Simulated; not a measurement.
An input:

```yaml
crystal:
  lattice:
    - [3.1465448675, 0.0, 0.0]
    - [0.0, 3.1465448675, 0.0]
    - [0.0, 0.0, 3.1465448675]
  atoms:
    - { symbol: Cd, position: [0.0, 0.0, 0.0] }
hamiltonian:
  xc: rpbe
  pseudopotentials:
    kind: paw
    paw:
      Cd: "pseudopotentials/Cd.paw"
basis:
  ecutwfc: 420
  fft_grid_basis: typed
kpoints:
  mp_grid: { grid: [12, 12, 12], shift: [0, 0, 0] }
magnetization:
  spin_polarized: false
scf:
  occupations: { method: fermi_dirac, width: 0.1 }
  lower_state_search: "off"
output:
  stress: true
```

Output

```
Engine: dft, aarch64-unknown-linux-gnu
Pseudopotentials: kind: paw
Pseudopotential: Cd, paw, valence charge 20, recommended cutoff 420 eV (normal) 
Functional definition: RPBE
  parameter kappa = 0.804
  parameter beta = 0.06672455060314922
  exchange = rpbe_x(kappa = kappa, mu = beta*pi^2/3)
  correlation = pbe_c(beta = beta)
Crystal: 1 atoms, lattice volume = 31.153 Å³
Basis set: ecut = 420 eV, 619 PW (Γ)
Bands: 14, of which v1, the nominal top of the filled ones, is band 10 counted from 1 (9 counted from 0)
Symmetry: 48 space group operations
Space group: Pm-3m (ITA 221), of the structure as read, at distance tolerance 3.1e-5 Å
k-points: 84 of 1728
Non-local potential: Cd, projectors of the file, l = 0: 3, l = 1: 2, l = 2: 2, l = 3: 1
PAW form: soft (Blöchl's): semilocal exchange-correlation on the pseudo side does not see the compensation charge
PAW frozen core: Cd, regenerated for the run's functional, and the local potential with it (the file was generated under x = pbe(κ = 0.804, μ = 0.2195149727645171), c = pbe(β = 0.06672455060314922))
PAW one-centre angular grid: Cd, 590 points (default); XC on 64 Gauss nodes
Initial density: superposition of atomic densities (neutral atoms: chi_scale 0, normalization atom), corrected by the library's trained network
Initial wavefunctions: pseudopotential atomic-orbital guess
Functional: x = rpbe, c = pbe(β = 0.06672455060314922)
SCF iter   1: F=—  HF=-8262.585049 eV  |F-HF|=—  |Δ(HF+E_count)|=         —  Δρ=3.39e-3  dr2=2.77e-3  ethr=1.77e-3  ⟨swp⟩=5.5  Hψ=6027  notcnv=0
SCF iter   2: F=—  HF=-8262.584502 eV  |F-HF|=—  |Δ(HF+E_count)|=   5.47e-4  Δρ=1.14e-3  dr2=2.89e-4  ethr=1.39e-5  ⟨swp⟩=2.4  Hψ=2568  notcnv=0
SCF iter   3: F=—  HF=-8262.584516 eV  |F-HF|=—  |Δ(HF+E_count)|=   1.45e-5  Δρ=3.26e-4  dr2=1.27e-5  ethr=1.44e-6  ⟨swp⟩=2.0  Hψ=1655  notcnv=0
SCF iter   4: F=—  HF=-8262.584537 eV  |F-HF|=—  |Δ(HF+E_count)|=   2.06e-5  Δρ=4.24e-5  dr2=4.33e-7  ethr=6.35e-8  ⟨swp⟩=2.7  Hψ=1882  notcnv=0
iter 5 did not close the SCF: its close was put off for the readings that it lacked (scf_convergence_deferred on its scf_iter line)
SCF iter   5: F=-8262.584537 eV  HF=-8262.584537 eV  |F-HF|=2.01e-9  |Δ(HF+E_count)|=   3.34e-7  Δρ=3.16e-6  dr2=3.14e-9  ethr=2.17e-9  ⟨swp⟩=2.0  Hψ=1686  notcnv=0
SCF iter   6: F=-8262.584537 eV  HF=-8262.584537 eV  |F-HF|=9.46e-11  |Δ(HF+E_count)|=   3.78e-9  Δρ=7.94e-7  dr2=1.50e-10  ethr=1.57e-11  ⟨swp⟩=1.9  Hψ=3586  notcnv=0
SCF 1 converged in 6 iterations: F = -8262.584537 eV  dr2 = 1.50e-10
SCF converged after 6 iterations
Free energy (F): -8262.584537 eV
Harris-Foulkes:  -8262.584537 eV  (|F-HF|=9.46e-11)
Internal energy: -8262.568037 eV  (E = F + TS)
E sigma→0 (E₀):  -8262.576287 eV
Entropy (-TS):   -0.016501 eV (-16.501 meV/atom)
Fermi energy:    8.986070 eV
--- Per-component energies (eV) ---
  E_band       = -498.318024
  E_kinetic    = 504.112387
  E_local      = -3593.232135  (includes V_loc(G=0)·N_el)
  E_nonlocal   = 30.929423
  E_hartree    = 1659.848897
  E_xc         = -176.449939
  E_vxc        = -220.650046  (∫ρ·V_xc dr)
  E_paw        = -4090.779378  (= ΣΔE_a)
  E_vpaw       = -539.174509  (= ΣTr[D̂ρ^β])
  E_aug_tail   = 0.000013  (compensation charges beyond the density's cutoff)
  E_ewald      = -2596.885126
  E_core_change = -0.112180  (= ΣΔE_core)
  E_smearing   = -0.016501  (= −TS)
  E_closure    = 0.000000  (closes the sum)
  Σ components = -8262.584537   (vs F -8262.584537, Δ=0.00e0)
--- Stress (GPa, compression-positive) ---
       -1.159153       0.000000       0.000000
        0.000000      -1.159153       0.000000
       -0.000000       0.000000      -1.159153
  P = ⅓ Tr σ = -1.1592 GPa (-11.592 kbar)
```

Time and hardware: the RPBE equation of state behind this took 1.1 s of wall time on 2 threads (processor not recorded). The program was a development build.
